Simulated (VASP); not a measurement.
# C₂H₂: molecular dynamics at constant energy

C₂H₂, molecule in box, 4 atoms in the cell. PBE, molecular dynamics; PAW potentials C, H (PBE set).

Ensemble: NVE; Starting temperature (K): 600; Hydrogen mass (amu): natural.

## Input

INCAR:
```
ALGO     = Normal         # electronic algorithm
ANDERSEN_PROB= 0.0          
EDIFF    = 1E-6           # SCF threshold, eV
ENCUT    = 400            # plane-wave cutoff, eV
GGA      = PE             # functional
IBRION   = 0              # ionic algorithm
ISIF     = 0              # what is computed and relaxed
ISMEAR   = 0              # smearing method
ISYM     = 0            
LASPH    = T              # aspherical terms in the spheres
LCHARG   = F              # write CHGCAR
LREAL    = Auto         
LWAVE    = F              # write WAVECAR
MDALGO   = 1            
NCORE    = 4            
NELM     = 60             # most SCF steps
NELMIN   = 4            
NSW      = 160            # ionic steps
POTIM    = 0.25           # step
PREC     = Normal         # precision mode
RANDOM_SEED= 714455 0 0   
SIGMA    = 0.05           # smearing width, eV
TEBEG    = 600           
```

KPOINTS:
```
k-points
0
Gamma
  1 1 1
```

POSCAR:
```
HC
1.0
   10.0000000000      0.0000000000      0.0000000000
    0.0000000000     13.0000000000      0.0000000000
    0.0000000000      0.0000000000     11.0000000000
C H
2 2
Direct
    0.5168500000      0.4599153800      0.5213090900
    0.4857500000      0.5433153800      0.4848727300
    0.5445200000      0.3857307700      0.5537181800
    0.4580800000      0.6175000000      0.4524636400
```

Commands:
```
cat potpaw_PBE.64/C/POTCAR potpaw_PBE.64/H/POTCAR > POTCAR
mpirun -np 4 vasp_gam > vasp.out
```

## Result

- Spread of the conserved energy (meV/atom): 0.18
- Rise of the mean potential energy above the start (meV/atom): 17.7
- Mean temperature (K): 419
- Electronic steps per ionic step after the first: 4.3

Course of the run:

| Time (fs) | Temperature (K) | Potential energy less the first (meV/atom) | Conserved energy less the first (meV/atom) |
|---|---|---|---|
| 0 | 600 | 0.0 | 0.00 |
| 3 | 427 | 16.9 | 0.11 |
| 6 | 351 | 24.3 | 0.13 |
| 9 | 468 | 12.8 | 0.06 |
| 12 | 264 | 32.8 | 0.17 |
| 16 | 400 | 19.5 | 0.07 |
| 18 | 451 | 14.5 | 0.08 |
| 22 | 305 | 28.8 | 0.17 |
| 25 | 533 | 6.6 | 0.05 |
| 28 | 420 | 17.6 | 0.13 |
| 31 | 361 | 23.3 | 0.13 |
| 34 | 541 | 5.7 | 0.01 |
| 37 | 293 | 29.9 | 0.15 |
| 40 | 392 | 20.2 | 0.06 |

The mean temperature lies below the starting 600 K, since the atoms start on their sites and part of their kinetic energy turns into potential energy.

REPORT:
```
MDALGO =   1
         ANDERSEN_PROB =  0.00000000
               SCALING =       0
                 CNEXP =     9.000   14.000
           RANDOM_SEED =            714455                0                0

   original number of atomic DOF:          9
   number of independent constraints:      0
   number of active DOF:                   9

========================================
         MD step No.       1
========================================

  Atomic velocities initialized by STEP_tb

  >Energies
                    E_tot             E_pot             E_kin               EPS                ES
   e_b>   -0.22717959E+02   -0.22950712E+02    0.23275322E+00    0.00000000E+00    0.00000000E+00

  >Temperature
               T_sim     T_inst
   tmprt>    600.000    600.216

  >Thermostat, num. of collisions:                0

           RANDOM_SEED =            714455               48                0

[... steps left out ...]

========================================
         MD step No.     160
========================================

  >Energies
                    E_tot             E_pot             E_kin               EPS                ES
   e_b>   -0.22717706E+02   -0.22869866E+02    0.15215949E+00    0.00000000E+00    0.00000000E+00

  >Temperature
               T_sim     T_inst
   tmprt>    600.000    392.384

  >Thermostat, num. of collisions:                0

           RANDOM_SEED =            714455             3864                0
```

OSZICAR:
```
N       E                     dE             d eps       ncg     rms          rms(c)
DAV:   1     0.645665105085E+02    0.64567E+02   -0.22306E+03    26   0.457E+02
DAV:   2     0.837557548184E+01   -0.56191E+02   -0.56144E+02    18   0.102E+02
DAV:   3    -0.239005833095E+02   -0.32276E+02   -0.32168E+02    28   0.740E+01
DAV:   4    -0.266360965083E+02   -0.27355E+01   -0.27353E+01    36   0.238E+01
DAV:   5    -0.266421839346E+02   -0.60874E-02   -0.60860E-02    27   0.143E+00    0.932E+00
DAV:   6    -0.236196807898E+02    0.30225E+01   -0.57565E+00    27   0.160E+01    0.477E+00
DAV:   7    -0.229956913972E+02    0.62399E+00   -0.23820E+00    27   0.985E+00    0.199E+00
DAV:   8    -0.229475301328E+02    0.48161E-01   -0.98828E-02    26   0.259E+00    0.308E-01
DAV:   9    -0.229402905370E+02    0.72396E-02   -0.20310E-02    35   0.882E-01    0.178E-01
DAV:  10    -0.229383824386E+02    0.19081E-02   -0.21833E-03    18   0.370E-01    0.678E-02
DAV:  11    -0.229387841441E+02   -0.40171E-03   -0.21122E-03    18   0.242E-01    0.461E-02
DAV:  12    -0.229442457334E+02   -0.54616E-02   -0.25260E-03    18   0.242E-01    0.412E-02
[... left out ...]
    155 T=   454. E= -.22717785E+02 F= -.22893965E+02 E0= -.22893965E+02  EK= 0.17618E+00 SP= 0.00E+00 SK= 0.00E+00
    159 T=   423. E= -.22717776E+02 F= -.22881865E+02 E0= -.22881865E+02  EK= 0.16409E+00 SP= 0.00E+00 SK= 0.00E+00
[... last step whole ...]
       N       E                     dE             d eps       ncg     rms          rms(c)
DAV:   1    -0.228698634480E+02    0.12001E-01   -0.34963E-03    18   0.333E-01    0.214E-03
DAV:   2    -0.228698651241E+02   -0.16761E-05   -0.12789E-05    18   0.351E-02    0.232E-03
DAV:   3    -0.228698652623E+02   -0.13821E-06   -0.98618E-08    20   0.266E-03    0.188E-03
DAV:   4    -0.228698658364E+02   -0.57414E-06   -0.20049E-07    18   0.293E-03
    160 T=   392. E= -.22717706E+02 F= -.22869866E+02 E0= -.22869866E+02  EK= 0.15216E+00 SP= 0.00E+00 SK= 0.00E+00
```

Limits: 40 fs of 4 atoms are too short for converged averages; so short a run can't show a slow drift of the energy.

VASP 6.6.1 took 297 s on 4 cores (Intel Xeon Platinum 8488C (Sapphire Rapids)), a shared host.
